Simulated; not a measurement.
A crystal in the diamond structure was computed with r²SCAN (all-electron LAPW, point nucleus), no spin polarisation, no spin–orbit coupling, Fermi–Dirac smearing of 0.1 eV, k-spacing 0.17 to 0.19 Å⁻¹. It has a₀ = 4.352 Å and B₀ = 135 GPa.

Which is it?
A. P
B. Ga
C. H
D. O
E. S

D. The five: O 4.352 Å, 135 GPa; P 5.429 Å, 45 GPa; S 5.761 Å, 48 GPa; H 2.994 Å, 97 GPa; Ga 5.776 Å, 44 GPa.

Model structures, not the usual forms at ambient conditions (metastable or hypothetical): O, P, S, H, Ga.
